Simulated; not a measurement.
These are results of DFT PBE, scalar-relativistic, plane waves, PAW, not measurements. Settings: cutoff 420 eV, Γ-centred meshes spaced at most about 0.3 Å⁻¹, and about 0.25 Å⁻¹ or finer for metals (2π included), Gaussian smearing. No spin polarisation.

Each guess is relaxed in cell and atoms at zero pressure, on a coarse mesh first where it starts far from rest and then on a converged one. The steps can't lower the symmetry of the start, but it can rise. Energies are static (0 K, no zero-point motion).

Two unrelaxed guesses for Ge3N:

A.

```
Ge N
1.0
     4.09818    0.00000    0.00000
     0.00000    4.09818    0.00000
     0.00000    0.00000    4.09818
Ge N
3 1
Direct
  0.50000 0.50000 0.00000
  0.50000 0.00000 0.50000
  0.00000 0.50000 0.50000
  0.00000 0.00000 0.00000
```

B.

```
Ge N
1.0
     0.00000    3.37987    3.37987
     3.37987    0.00000    3.37987
     3.37987    3.37987    0.00000
Ge N
3 1
Direct
  0.25000 0.25000 0.25000
  0.75000 0.75000 0.75000
  0.50000 0.50000 0.50000
  0.00000 0.00000 0.00000
```

Question: Where do they end, and which end is lower?

Answer: A ends lower, by 28 meV/atom. A: Pm-3m at 17.2 Å³/atom → Pm-3m (Cu3Au (L1_2) type) at 15.8 Å³/atom; B: Fm-3m at 19.3 Å³/atom → Fm-3m (BiF3 (D0_3) type) at 15.5 Å³/atom. Counting Ge atoms around N (those within 1.25 times the shortest such distance or 1.15 times the sum of covalent radii, 1.27 where that leaves under three; a plus sign parts nearer from farther groups; the shortest distance is added where it exceeds 1.18 times the sum of covalent radii), the end of A has N 12 from 2.8 Å and the end of B has N 8+6 from 2.7 Å. End of A. Conventional cell: a = 3.985 Å. Ge is surrounded by 4 N at 2.82 Å and 8 Ge at 2.82 Å; N has 12 Ge at 2.82 Å (long against the sum of covalent radii). End of B. Conventional cell: a = 6.287 Å. Around Ge on a site of symmetry m-3m lie 8 Ge at 2.72 Å and 6 N at 3.14 Å; Ge on a site of symmetry -43m is surrounded by 4 Ge at 2.72 Å, 4 N at 2.72 Å and 6 Ge at 3.14 Å; around N lie 8 Ge at 2.72 Å and 6 Ge at 3.14 Å (long against the sum of covalent radii).

Ends held by symmetry can be saddle points. Neither end is the lowest form computed: that has space group P-4m2 (No. 115) and lies 0.70 eV/atom below the better end. Even the lowest of the cells shown lies +1.11 eV/atom against the elements. For metals, differences of a few meV/atom aren't resolved. In Pm-3m, Fm-3m an odd number of electrons in the primitive cell allows no gap without spin; a larger cell or a magnetic state could open one. Some structure types and database cells were kept out of the candidates from the start, so a known form may be missing.
